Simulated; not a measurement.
PaIrSi in the BaPtSb-type structure

Level of theory: DFT, PBEsol, scalar-relativistic, collinear spin; plane waves to 420 eV with PAW datasets, Γ-centred 8×8×10 mesh, 0.05 eV Gaussian smearing; PAW files: the program's generated set soft_2.

```
CELL_PARAMETERS angstrom
4.27188 0.00000 0.00000
-2.13594 3.69955 0.00000
0.00000 0.00000 3.44514
ATOMIC_POSITIONS crystal
Pa 0.00000 0.00000 0.00000
Ir 0.66667 0.33333 0.50000
Si 0.33333 0.66667 0.50000
```

The start was a prototype's sites filled with these elements, not a measured cell.

Magnetic state: non-magnetic, site spin moments none.

The cell has space group P-6m2 (read at 0.01 Å). In it the stress is 0.05, 0.05, 0.02, 0.00, 0.00, 0.00 GPa and the largest force component 0.000 eV/Å. Each change below starts from this cell, without further relaxation. Stress is in GPa, positive in compression, in the order xx, yy, zz, yz, xz, xy; energies are counted from the cell above and are free energies with the smearing's entropy, which match forces and stress in a metal.

Problem. What happens when atom 2 (Ir) is moved by 0.02 Å along y?

Solution. The energy changes by 1.8 meV per cell, and the force on it along the shift is -0.180 eV/Å (−F/u = 9.01 eV/Å²). Stress: 0.54, -0.37, 0.04, 0.00, 0.00, 0.00.
| atom | Fx (eV/Å) | Fy | Fz |
| --- | --- | --- | --- |
| Pa1 | 0.000 | 0.038 | 0.000 |
| Ir2 | 0.000 | -0.180 | 0.000 |
| Si3 | 0.000 | 0.143 | 0.000 |
In a harmonic crystal the energy would rise by −½F·u = ½ × 9.01 × 0.02² eV = 1.8 meV, which matches.

Problem. What stress follows from an engineering strain of 2 % in zz, atoms carried along?

Solution. -2.40, -2.40, -3.51, 0.00, 0.00, 0.00 GPa; the energy changes by 12.1 meV per cell.
The change of the stress over the strain gives a clamped-atom stiffness of about 176 GPa for this component, a secant value that lies under the elastic constant in tension and over it in compression, by several per cent for each per cent of strain.
In a harmonic crystal the energy would rise by V(½Cε² − σ₀ε), with σ₀ the stress of the unstrained cell, = 11.8 meV, which matches.

Spin–orbit coupling, which matters for such heavy elements, is left out. The run wasn't fully tested for a lower electronic state. The starting moments died out; a magnetic state reached from other starts isn't excluded.

Run times: of two of the runs behind this (inputs of 3 atoms), the shorter needed 16 s of wall time and the longer 23 s, on 4 threads of Arm Neoverse V2. Of these: PBEsol single point, 16 s. Launch command: `dft run input.yaml --threads 4 --pin off --max-ram 4096MiB --backend cpu --events-out ev --progress --plain --runs-dir out`. The hosts were shared with other jobs. The program was a development build.
